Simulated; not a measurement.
Put CaGaC6N6 in Fm-3m (No. 225): Ca on 4b; Ga on 4a; C on 24e; N on 24e. The guess for CaGaC6N6 was made by a generator: cyanide-bridged rock-salt net of two metals, 0 guest cations a cell.

Method: DFT PBE, scalar-relativistic, plane waves, PAW. Cutoff 420 eV, Γ-centred mesh, Gaussian smearing, no spin polarisation.

The zero of energy is the elements' standard structures at the same level (N₂ as a molecule); no fitted shifts are applied.

Q: Which cell and coordinates does it relax to?

A:

Space group Fm-3m (No. 225). a = 11.462 Å, b = 11.462 Å, c = 11.462 Å, α = 90.00°, β = 90.00°, γ = 90.00°
```json
{"atom": "Ca", "site": "4b", "symmetry": "m-3m", "x": "0.5000", "y": "0.0000", "z": "0.0000"}
{"atom": "Ga", "site": "4a", "symmetry": "m-3m", "x": "0.0000", "y": "0.0000", "z": "0.0000"}
{"atom": "C", "site": "24e", "symmetry": "4m.m", "x": "0.1841", "y": "0.0000", "z": "0.0000"}
{"atom": "N", "site": "24e", "symmetry": "4m.m", "x": "0.2856", "y": "0.0000", "z": "0.0000"}
```

Ca is surrounded by 6 N at 2.46 Å; Ga has 6 C at 2.11 Å; C has 1 N at 1.16 Å and 1 Ga at 2.11 Å; N has 1 C at 1.16 Å and 1 Ca at 2.46 Å. Another local minimum with the same sites may exist.

Q: Where does its energy lie, and is it a metal?

A: The energy over the elements is +0.35 eV/atom and the gap on the 6×6×6 mesh of the 14-atom cell is 0 eV (a metal). A positive value: parting into the elements would lower its energy.

The last run used Gaussian smearing of 0.10 eV. An odd number of electrons in the primitive cell allows no gap without spin; a larger cell or a magnetic state could open one. The cell is a metal run without spin; a magnetic state may lie lower. The reference form of C is held partly by dispersion forces, which this level lacks. Symmetry constrained the relaxation, so the result can be a saddle point.

Wall times with 14 atoms in the input, where recorded: PBE single point (3 runs), 4.9 to 20 s each; PBE cell relaxation (2 runs), 39 to 50 s each. They ran on one thread of Intel Xeon 6975P-C (Granite Rapids). Launch command: `dft run input.yaml --threads 1 --pin off --max-ram 2560MiB --backend cpu --events-out ev --progress --plain --runs-dir out`. The times give a sense of scale, and aren't a controlled comparison. The hosts were shared, so the times are rough. The program was a development build.
